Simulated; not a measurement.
## The black arsenene monolayer under a gate

Aim: charge, voltage and capacitance of the black arsenene monolayer in a field-effect set-up.

Calculated with an electronic-structure code; plane-wave DFT, PBE-D3(BJ), built-in PAW.

### Step 1. Starting point

The cell holds 4 atoms: 4 As. Its edges and angles: a = 4.750 Å, b = 3.680 Å, c = 35.980 Å, α = 90.0°, β = 90.0°, γ = 90.0°. Vacuum lies along c.

### Step 2. Relaxing the slab

The starting cell is a guess, so the in-plane lattice and the atoms are relaxed first, with the slab cut off from its images along the normal.

File input.yaml:

```yaml
crystal:
  lattice:
    - [4.75, 0.0, 0.0]
    - [0.0, 3.68, 0.0]
    - [0.0, 0.0, 35.98]
  atoms:
    - { symbol: As, position: [0.09, 0.0, 0.4655364091] }
    - { symbol: As, position: [0.41, 0.5, 0.468315731] }
    - { symbol: As, position: [0.91, 0.0, 0.5344635909] }
    - { symbol: As, position: [0.59, 0.5, 0.531684269] }
  periodic: [true, true, false]
kpoints:
  mp_grid: { grid: [8, 8, 1] }
hamiltonian:
  xc: pbe
  dispersion: d3bj
scf:
  occupations: { method: fermi_dirac, width: 0.05 }
  convergence: { dr2_threshold: 1.0e-09 }
relax:
  f_tol: 0.004
  max_steps: 90
  cell: {}
output:
  write_potential: true
  write_density: true
  volumetric_format: npy
```

Run with:

```
dft run input.yaml --threads 4 --pin off --max-ram 16384MiB --backend cpu --events-out ev --progress --plain --runs-dir out
```

Numbers of over 12 decimals in the logs are rounded to 6 here.

Output:

```text
Warning: relax.cell: scf.convergence.dr2_threshold = 1e-9 eV is looser than the 2.56821170234e-10 eV advised for a relaxation that steers and ends on the stress (1e-10 eV for each atom of the cell: 4, times the square of relax.cell.stress_2d_tol = 0.05 N/m over 12.5 Å (the atoms' height at the walk's start and 5 Å past either face), 4.006e-2 GPa, over a crystal's default 0.05). What an SCF threshold leaves in a stress goes as its square root, and in the free energy as the threshold itself, and one threshold admits the most on a small cell: [figures from the program's tests cut] Set scf.convergence.dr2_threshold to 2.56821170234e-10 eV or tighter. [rest of the remark cut]
Engine: dft, aarch64-unknown-linux-gnu
Pseudopotentials: kind: paw
Pseudopotential: As, paw, valence charge 15, recommended cutoff 420 eV (normal), As.paw
Functional definition: PBE
  parameter kappa = 0.804
  parameter beta = 0.066725
  exchange = pbe_x(kappa = kappa, mu = beta*pi^2/3)
  correlation = pbe_c(beta = beta)
Crystal: 4 atoms, lattice volume = 628.930 Å³
Basis set: ecut = 420 eV, 12215 PW (Γ), exchange–correlation on 64×50×486 points (8 copies of the dense FFT grid, shifted against one another)
Bands: 36, of which v1, the nominal top of the filled ones, is band 30 counted from 1 (29 counted from 0)
Symmetry: 4 space group operations
Space group: P2/m (ITA 10), of the structure as read, at distance tolerance 8.6e-5 Å
k-points: 25 of 64
Non-local potential: As, projectors of the file, l = 0: 2, l = 1: 2, l = 2: 3, l = 3: 1
PAW form: soft (Blöchl's): semilocal exchange-correlation on the pseudo side does not see the compensation charge
PAW one-centre angular grid: As, 590 points (default); XC on 64 Gauss nodes
Initial density: superposition of atomic densities (neutral atoms: chi_scale 0, normalization atom), corrected by the library's trained network
Initial wavefunctions: pseudopotential atomic-orbital guess
Functional: x = pbe(κ = 0.804, μ = 0.219515), c = pbe(β = 0.066725)
SCF iter   1: F=—  HF=-19425.020503 eV  |F-HF|=—  |Δ(HF+E_count)|=         —  Δρ=9.18e-4  dr2=1.22e-2  ethr=1.77e-3  ⟨swp⟩=10.0  Hψ=4436  notcnv=0
preconditioner: auto → Resta (q_TF=auto, 1.844 Å⁻¹)  ε∞=1.5  [insulator: Δε(μ)=0.340 eV  Ē_g=9.095 eV  σ=0.050 eV  W_gap=0.94  n_scr=64 (ndim 8)  ℏωp=6.6 eV  f_vac=0.817  D(μ)=0.05/eV (n_scr^D=0)  ε∞_Penn≈1.5  vacuum switching on, ρ_ref=6.0e-3 e/Å³]
SCF iter   2: F=—  HF=-19425.016104 eV  |F-HF|=—  |Δ(HF+E_count)|=   4.40e-3  Δρ=3.95e-4  dr2=8.99e-4  ethr=2.03e-5  ⟨swp⟩=4.2  Hψ=2492  notcnv=0  defer=22
SCF iter   3: F=—  HF=-19425.016706 eV  |F-HF|=—  |Δ(HF+E_count)|=   6.01e-4  Δρ=1.89e-4  dr2=1.58e-4  ethr=1.50e-6  ⟨swp⟩=3.3  Hψ=1285  notcnv=0  defer=22
SCF iter   4: F=—  HF=-19425.017040 eV  |F-HF|=—  |Δ(HF+E_count)|=   3.34e-4  Δρ=5.14e-5  dr2=1.26e-5  ethr=2.64e-7  ⟨swp⟩=2.9  Hψ=1277  notcnv=0  defer=22
SCF iter   5: F=—  HF=-19425.017090 eV  |F-HF|=—  |Δ(HF+E_count)|=   4.99e-5  Δρ=8.94e-6  dr2=4.40e-7  ethr=2.09e-8  ⟨swp⟩=3.0  Hψ=1372  notcnv=0  defer=22
SCF iter   6: F=—  HF=-19425.017113 eV  |F-HF|=—  |Δ(HF+E_count)|=   2.32e-5  Δρ=1.90e-6  dr2=3.93e-8  ethr=7.33e-10  ⟨swp⟩=3.6  Hψ=1933  notcnv=0  defer=22
SCF iter   7: F=—  HF=-19425.017113 eV  |F-HF|=—  |Δ(HF+E_count)|=   1.37e-8  Δρ=7.60e-7  dr2=7.52e-9  ethr=6.54e-11  ⟨swp⟩=3.0  Hψ=1716  notcnv=0  defer=22
SCF iter   8: F=-19425.017113 eV  HF=-19425.017113 eV  |F-HF|=2.72e-9  |Δ(HF+E_count)|=   9.33e-9  Δρ=1.99e-7  dr2=2.05e-10  ethr=1.67e-12  ⟨swp⟩=9.2  Hψ=6986  notcnv=0
SCF 1 converged in 8 iterations: F = -19425.017113 eV  dr2 = 2.05e-10
  greatest PAW one-centre occupation: 0.999 electrons in one spin orbital (limit 2), on the As atom at site 2 (counted from 0), in its partial waves of l = 2
relax step   1: F+E_penalty+E_count = -19425.01711324 eV  Δ(F+E_penalty+E_count) = +0.000e0 eV  max|allowed force component| = 1.609e0 eV/Å  Δτ_max = 0.0000 Å  P = +2.354 N/m  Ω = 628.930 Å³  fix = [c, alpha, beta]  reactions: c +0.000 N/m; beta +0.000 N/m/rad  (8 SCF iters, accepted)
Crystal: 4 atoms, lattice volume = 610.194 Å³
Basis set: ecut = 420 eV, 11801 PW (Γ), exchange–correlation on 64×50×486 points (8 copies of the dense FFT grid, shifted against one another)
Initial density: handed on by an earlier stage of this run
Initial wavefunctions: those handed on with the density
iter 1 solved again at ethr=1.77e-4 eV; its pass at ethr=3.10e-3 eV (dr2=1.06e-1 eV) is discarded
SCF iter   1: F=—  HF=-19425.328143 eV  |F-HF|=—  |Δ(HF+E_count)|=         —  Δρ=4.42e-3  dr2=1.09e-1  ethr=1.77e-4  ⟨swp⟩=2.2  Hψ=5437  notcnv=0
preconditioner: auto → Resta (q_TF=auto, 1.854 Å⁻¹)  ε∞=1.6  [insulator: Δε(μ)=0.606 eV  Ē_g=8.885 eV  σ=0.050 eV  W_gap=1.00  n_scr=64 (ndim 8)  ℏωp=6.7 eV  f_vac=0.815  D(μ)=0.01/eV (n_scr^D=0)  ε∞_Penn≈1.6  vacuum switching on, ρ_ref=5.7e-3 e/Å³]
SCF iter   2: F=—  HF=-19425.306511 eV  |F-HF|=—  |Δ(HF+E_count)|=   2.16e-2  Δρ=2.07e-3  dr2=1.60e-2  ethr=1.77e-4  ⟨swp⟩=3.8  Hψ=1536  notcnv=0  defer=1
SCF iter   3: F=—  HF=-19425.305929 eV  |F-HF|=—  |Δ(HF+E_count)|=   5.81e-4  Δρ=9.91e-4  dr2=3.52e-3  ethr=2.67e-5  ⟨swp⟩=3.2  Hψ=1980  notcnv=0  defer=5
SCF iter   4: F=—  HF=-19425.306201 eV  |F-HF|=—  |Δ(HF+E_count)|=   2.72e-4  Δρ=1.99e-4  dr2=1.84e-4  ethr=5.87e-6  ⟨swp⟩=3.7  Hψ=1957  notcnv=0  defer=5
SCF iter   5: F=—  HF=-19425.306227 eV  |F-HF|=—  |Δ(HF+E_count)|=   2.60e-5  Δρ=2.97e-5  dr2=5.75e-6  ethr=3.07e-7  ⟨swp⟩=3.4  Hψ=1691  notcnv=0  defer=5
SCF iter   6: F=—  HF=-19425.306234 eV  |F-HF|=—  |Δ(HF+E_count)|=   6.57e-6  Δρ=9.49e-6  dr2=9.18e-7  ethr=9.59e-9  ⟨swp⟩=3.7  Hψ=2012  notcnv=0  defer=5
SCF iter   7: F=—  HF=-19425.306234 eV  |F-HF|=—  |Δ(HF+E_count)|=   5.60e-9  Δρ=2.87e-6  dr2=4.79e-8  ethr=1.53e-9  ⟨swp⟩=3.9  Hψ=1913  notcnv=0  defer=5
SCF iter   8: F=—  HF=-19425.306234 eV  |F-HF|=—  |Δ(HF+E_count)|=   4.12e-8  Δρ=7.25e-7  dr2=3.61e-9  ethr=7.98e-11  ⟨swp⟩=4.0  Hψ=1959  notcnv=0  defer=5
SCF iter   9: F=-19425.306234 eV  HF=-19425.306234 eV  |F-HF|=7.28e-12  |Δ(HF+E_count)|=   1.32e-9  Δρ=1.76e-7  dr2=2.20e-10  ethr=1.67e-12  ⟨swp⟩=10.7  Hψ=6150  notcnv=0
SCF 2 converged in 9 iterations: F = -19425.306234 eV  dr2 = 2.20e-10
  greatest PAW one-centre occupation: 0.999 electrons in one spin orbital (limit 2), on the As atom at site 3 (counted from 0), in its partial waves of l = 2
[...]
preconditioner: auto → Resta (q_TF=auto, 1.862 Å⁻¹)  ε∞=1.6  [insulator: Δε(μ)=0.318 eV  Ē_g=8.958 eV  σ=0.050 eV  W_gap=0.92  n_scr=68 (ndim 8)  ℏωp=6.8 eV  f_vac=0.815  D(μ)=0.07/eV (n_scr^D=0)  ε∞_Penn≈1.6  vacuum switching on, ρ_ref=5.8e-3 e/Å³]
SCF iter   2: F=—  HF=-19425.387471 eV  |F-HF|=—  |Δ(HF+E_count)|=   6.45e-3  Δρ=1.22e-3  dr2=4.78e-3  ethr=5.19e-5  ⟨swp⟩=2.6  Hψ=1261  notcnv=0
SCF iter   3: F=—  HF=-19425.387711 eV  |F-HF|=—  |Δ(HF+E_count)|=   2.40e-4  Δρ=4.29e-4  dr2=8.00e-4  ethr=7.96e-6  ⟨swp⟩=3.9  Hψ=1974  notcnv=0
SCF iter   4: F=—  HF=-19425.387692 eV  |F-HF|=—  |Δ(HF+E_count)|=   1.91e-5  Δρ=1.18e-4  dr2=5.34e-5  ethr=1.33e-6  ⟨swp⟩=3.6  Hψ=1881  notcnv=0
SCF iter   5: F=—  HF=-19425.387716 eV  |F-HF|=—  |Δ(HF+E_count)|=   2.34e-5  Δρ=1.78e-5  dr2=3.35e-6  ethr=8.89e-8  ⟨swp⟩=3.5  Hψ=1932  notcnv=0
SCF iter   6: F=—  HF=-19425.387735 eV  |F-HF|=—  |Δ(HF+E_count)|=   1.97e-5  Δρ=7.02e-6  dr2=2.76e-7  ethr=5.59e-9  ⟨swp⟩=3.9  Hψ=1954  notcnv=0
SCF iter   7: F=—  HF=-19425.387735 eV  |F-HF|=—  |Δ(HF+E_count)|=   1.08e-7  Δρ=2.00e-6  dr2=1.74e-8  ethr=4.61e-10  ⟨swp⟩=3.0  Hψ=1289  notcnv=0
SCF iter   8: F=-19425.387735 eV  HF=-19425.387735 eV  |F-HF|=1.49e-10  |Δ(HF+E_count)|=   1.79e-8  Δρ=3.78e-7  dr2=8.49e-10  ethr=1.67e-12  ⟨swp⟩=9.5  Hψ=7092  notcnv=0
SCF 3 converged in 8 iterations: F = -19425.387735 eV  dr2 = 8.49e-10
relax step   3: F+E_penalty+E_count = -19425.38773536 eV  Δ(F+E_penalty+E_count) = -8.150e-2 eV  max|allowed force component| = 4.721e-2 eV/Å  Δτ_max = 0.0988 Å  P = +0.450 N/m  Ω = 593.425 Å³  energy of the carried Pulay correction = +7.352e-4 eV  fix = [c, alpha, beta]  reactions: c +0.000 N/m; beta +0.000 N/m/rad  (8 SCF iters, accepted)
[...]
relax step   4: F+E_penalty+E_count = -19425.39073397 eV  Δ(F+E_penalty+E_count) = -2.999e-3 eV  max|allowed force component| = 1.713e-2 eV/Å  Δτ_max = 0.0115 Å  P = +0.131 N/m  Ω = 599.075 Å³  energy of the carried Pulay correction = +6.153e-4 eV  fix = [c, alpha, beta]  reactions: c -0.000 N/m; beta -0.000 N/m/rad  (7 SCF iters, accepted)
[...]
relax step   5: F+E_penalty+E_count = -19425.39097901 eV  Δ(F+E_penalty+E_count) = -2.450e-4 eV  max|allowed force component| = 6.143e-3 eV/Å  Δτ_max = 0.0020 Å  P = +0.009 N/m  Ω = 600.313 Å³  energy of the carried Pulay correction = +5.892e-4 eV  fix = [c, alpha, beta]  reactions: c +0.000 N/m; beta +0.000 N/m/rad  (6 SCF iters, accepted)
[...]
relax step   6: F+E_penalty+E_count = -19425.39099059 eV  Δ(F+E_penalty+E_count) = -1.158e-5 eV  max|allowed force component| = 1.620e-3 eV/Å  Δτ_max = 0.0008 Å  P = -0.002 N/m  Ω = 600.297 Å³  energy of the carried Pulay correction = +5.896e-4 eV  fix = [c, alpha, beta]  reactions: c +0.000 N/m; beta +0.000 N/m/rad  (5 SCF iters, accepted)
Initial wavefunctions: pseudopotential atomic-orbital guess (no wavefunctions were taken with the density)
iter 1 solved again at ethr=2.73e-7 eV; its pass at ethr=3.10e-3 eV (dr2=1.64e-4 eV) is discarded
SCF iter   1: F=—  HF=-19425.390452 eV  |F-HF|=—  |Δ(HF+E_count)|=         —  Δρ=1.22e-5  dr2=2.26e-7  ethr=2.73e-7  ⟨swp⟩=5.6  Hψ=7762  notcnv=0
preconditioner: auto → Resta (q_TF=auto, 1.859 Å⁻¹)  ε∞=1.6  [insulator: Δε(μ)=0.389 eV  Ē_g=8.915 eV  σ=0.050 eV  W_gap=0.96  n_scr=68 (ndim 8)  ℏωp=6.8 eV  f_vac=0.816  D(μ)=0.04/eV (n_scr^D=0)  ε∞_Penn≈1.6  vacuum switching on, ρ_ref=5.8e-3 e/Å³]
SCF iter   2: F=—  HF=-19425.390493 eV  |F-HF|=—  |Δ(HF+E_count)|=   4.10e-5  Δρ=7.10e-6  dr2=9.66e-8  ethr=3.76e-10  ⟨swp⟩=4.3  Hψ=2338  notcnv=0
SCF iter   3: F=—  HF=-19425.390497 eV  |F-HF|=—  |Δ(HF+E_count)|=   4.18e-6  Δρ=2.24e-6  dr2=8.84e-9  ethr=1.61e-10  ⟨swp⟩=2.2  Hψ=1197  notcnv=0
SCF iter   4: F=-19425.390498 eV  HF=-19425.390498 eV  |F-HF|=9.93e-9  |Δ(HF+E_count)|=   9.49e-7  Δρ=2.84e-7  dr2=6.21e-10  ethr=1.67e-12  ⟨swp⟩=14.7  Hψ=8148  notcnv=0
SCF 7 converged in 4 iterations: F = -19425.390498 eV  dr2 = 6.21e-10
relax step   7: F+E_penalty+E_count = -19425.39049775 eV  Δ(F+E_penalty+E_count) = +4.928e-4 eV  max|allowed force component| = 1.584e-3 eV/Å  Δτ_max = 0.0000 Å  P = -0.003 N/m  Ω = 600.297 Å³  fix = [c, alpha, beta]  reactions: c +0.000 N/m; beta +0.000 N/m/rad  stress off target by 6.72e-3 N/m on what of the cell is left free  SCF on the basis re-selected at this cell (its energy is not comparable with the rows above)  (4 SCF iters)
basis re-selected at this cell: Δ(F+E_penalty+E_count) = +4.928e-4 eV, ΔP = -0.002 N/m vs the last step (what re-selecting the basis moved, of the pressure what is left beyond the Pulay correction that the steps carried, after the strain that the cell walked since its last selection, with what the two solves' SCF thresholds leave and, on support functions, any second-order correction that the steps lacked; it is no m [...]
WARN: The input density's exchange-correlation potential varies sharply where the density is thin. Do not read a vacuum level from v_tot or v_xc, or from such a field of the output density. On a cell that repeats whose density bears no net charge and no dipole along the vacuum's axis use v_es (v_loc + v_h of the components); under efield.dipole_correction with no amplitude use v_es + v_field, which holds any external [...]
SCF converged after 4 iterations
Free energy (F): -19425.390498 eV
Harris-Foulkes:  -19425.390498 eV  (|F-HF|=9.93e-9)
Internal energy: -19425.389972 eV  (E = F + TS)
E sigma→0 (E₀):  -19425.390235 eV
Entropy (-TS):   -0.000525 eV (-0.131 meV/atom)
Fermi energy:    -3.992076 eV
--- Per-component energies (eV) ---
  E_band       = -1810.571873
  E_kinetic    = 409.273311
  E_local      = -153774.959802  (includes V_loc(G=0)·N_el)
  E_nonlocal   = -2682.716019
  E_hartree    = 76810.831588
  E_xc         = -315.946890
  E_vxc        = -315.388153  (∫ρ·V_xc dr)
  E_paw        = -7338.606138  (= ΣΔE_a)
  E_vpaw       = 931.558607  (= ΣTr[D̂ρ^β])
  E_aug_tail   = 0.000029  (compensation charges beyond the density's cutoff)
  E_ewald      = 67467.762364
  E_disp       = -1.028414  (pairwise vdW)
  E_smearing   = -0.000525  (= −TS)
  E_closure    = -0.000000  (closes the sum)
  Σ components = -19425.390498   (vs F -19425.390498, Δ=0.00e0)
--- Forces (eV/Å), atoms counted from 1 ---
  atom   1  As    -0.00053588    -0.00000000     0.00158431
  atom   2  As    -0.00077358     0.00000000     0.00158407
  atom   3  As     0.00053588     0.00000000    -0.00158431
  atom   4  As     0.00077358    -0.00000000    -0.00158407
  max |Σ_I F_I| component: 4.34e-19 eV/Å
--- 2D stress c σ (N/m, compression-positive) ---
       -0.006720      -0.000000      -0.000000
       -0.000000      -0.000204      -0.000000
       -0.000000      -0.000000      -0.000000
  P = ½ c Tr σ = -0.0035 N/m
--- Band table (eV; the first three rows and the last of 25) ---
  k-point 0: bands = [... 26 lower, -7.4352, -6.2425, -5.7720, -4.5250, -3.8089, -2.3884, -1.8129, -1.1069, ... 2 higher]
  k-point 1: bands = [... 26 lower, -7.8321, -6.1731, -6.1395, -4.6663, -3.6614, -1.9175, -1.4351, -1.3480, ... 2 higher]
  k-point 2: bands = [... 26 lower, -7.8176, -6.5403, -5.9444, -5.1157, -3.2329, -3.1748, -1.8384, -1.2214, ... 2 higher]
  k-point 24: bands = [... 26 lower, -8.4988, -8.4983, -6.0711, -6.0701, -1.8190, -1.8176, 0.2990, 0.2992, ... 2 higher]
  the weakly bound empty levels are not read free of the cell's end (no_gap_told)
--- Relaxed structure (6 steps of the walk, 6 accepted, 1 SCFs on fresh bases) ---
  F+E_penalty+E_count = -19425.39049775 eV   max|allowed force component| = 1.584e-3 eV/Å   (the final SCF, on the basis selected at the relaxed cell)
  cell:  # Å, volume = 600.2972 Å³
    - [4.512235, 0.0, 0]
    - [0.0, 3.697545, 0.0]
    - [0, 0.0, 35.98]
  atoms:
    - { symbol: As, position: [0.062836, 0.0, 0.466582] }
    - { symbol: As, position: [0.437250, 0.500000, 0.466582] }
    - { symbol: As, position: [0.937164, 0.0, 0.533418] }
    - { symbol: As, position: [0.562750, 0.500000, 0.533418] }
```

Run time: 66 s. Hardware: 4 threads of Arm Neoverse V1, shared host; peak memory 1.2 GiB.

Step by step:

| step | energy less that of the first step (eV) | largest force component (eV/Å) | volume (Å³) |
| --- | --- | --- | --- |
| 1 | 0.0000 | 1.6093 | 628.93 |
| 2 | -0.2891 | 0.5511 | 610.19 |
| 3 | -0.3706 | 0.0472 | 593.42 |
| 4 | -0.3736 | 0.0171 | 599.07 |
| 5 | -0.3739 | 0.0061 | 600.31 |
| 6 | -0.3739 | 0.0016 | 600.30 |
| 7* | -0.3734 | 0.0016 | 600.30 |

Relaxation steps marked * repeat the geometry before them on a plane-wave basis chosen anew for their cell, so energy and pressure can jump there.

The run keeps the 4 symmetry operations that it works with, so distortions that break them were not tested.

```csv
cell as run,before,after,change
a (Å),4.750,4.512,-5.0 %
b (Å),3.680,3.698,+0.5 %
```

The atoms that moved most (Å, along periodic axes as changes of fractional coordinates times the final cell, across vacuum about the mean position):

```
atom      dx     dy      dz  length
 As4  -0.123  0.000   0.062   0.138
 As2   0.123  0.000  -0.062   0.138
 As3   0.123  0.000  -0.038   0.128
 As1  -0.123  0.000   0.038   0.128
```

Final coordinates:

```xyz
4
Lattice="4.5122 0.0000 0.0000 0.0000 3.6975 0.0000 0.0000 0.0000 35.9800" Properties=species:S:1:pos:R:3
As    0.2835    0.0000   16.7876
As    1.9730    1.8488   16.7876
As    4.2287    0.0000   19.1924
As    2.5393    1.8488   19.1924
```

Numbers from this step:

* energy at zero smearing: -19425.3902 eV

The lattice constant a goes from 4.750 to 4.512 Å.

(Continued in part 2 of 3.)

[Logs are printed without paths, hosts, clocks, repeated set-up lines and the standing remarks that a program may print on its own settings, such as how far it seeks lower states.]

[Hosts, paths, dates, database ids (printed as entryN), source tags and the programs' standing remarks are cut or masked in the printed files.]

[Maps of the electrostatic potential energy from the program leave out the sawtooth potential of an applied field or a dipole correction, so their vacuum need not be flat; planar profiles and work functions include it.]
